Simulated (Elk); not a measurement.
## Lu (bcc type) with the speed of light scaled

```
Lu
1.0
    -1.93921    1.93921    1.93921
     1.93921   -1.93921    1.93921
     1.93921    1.93921   -1.93921
Lu
1
Direct
  0.00000 0.00000 0.00000
```

This is a prototype cell at a chosen volume, and whether it is the ground state is a separate question.

Level of theory: DFT with PBE, with spin–orbit coupling, in Elk 11.2.3 (with local patches); a Γ-centred 14×14×14 k mesh, Fermi–Dirac smearing of 0.082 eV, R·Kmax = 7.5, lmax = 8, sphere radii Lu 2.60 bohr, no spin polarisation. all-electron APW+lo with Dirac cores.

Elk adds spin–orbit coupling in a second variation, which leaves splittings of heavy p states low (gaps of thallium halides came out 0.2 eV above those of Dirac's equation). Elk's basis wasn't converged run by run.

The speed of light is multiplied by the factor in the first column at a fixed cell: 100 is the non-relativistic limit, and factors under 1 make relativity stronger than in nature. Core levels are depths below the Fermi level (valence top where gapped); d and s states are counted within 12 eV under the Fermi level.

```json
{"c/c0": "0.85", "N(EF), interpolated DOS (states/eV/atom)": "2.10", "Lu 4s (eV)": "517.6", "Lu 4p splitting (eV)": "82.42", "centre of filled d (eV)": "-1.12", "filled s in the sphere (e)": "0.33", "sphere electrons − Z, Lu": "-2.196"}
{"c/c0": "1", "N(EF), interpolated DOS (states/eV/atom)": "2.19", "Lu 4s (eV)": "480.4", "Lu 4p splitting (eV)": "54.24", "centre of filled d (eV)": "-1.04", "filled s in the sphere (e)": "0.28", "sphere electrons − Z, Lu": "-2.180"}
{"c/c0": "1.5", "N(EF), interpolated DOS (states/eV/atom)": "2.32", "Lu 4s (eV)": "435.7", "Lu 4p splitting (eV)": "21.32", "centre of filled d (eV)": "-0.94", "filled s in the sphere (e)": "0.23", "sphere electrons − Z, Lu": "-2.155"}
{"c/c0": "100", "N(EF), interpolated DOS (states/eV/atom)": "2.43", "Lu 4s (eV)": "405.8", "Lu 4p splitting (eV)": "0.00", "centre of filled d (eV)": "-0.87", "filled s in the sphere (e)": "?", "sphere electrons − Z, Lu": "-2.131"}
```

Task: Fill in "filled s in the sphere (e)" for the row "100".

Result: 0.20.

Cost: 4 timed runs behind this took 65 to 80 s of wall time each, on one thread of Arm Neoverse V2. Launch command: `OMP_NUM_THREADS=1 elk`. The hosts were shared with other jobs.
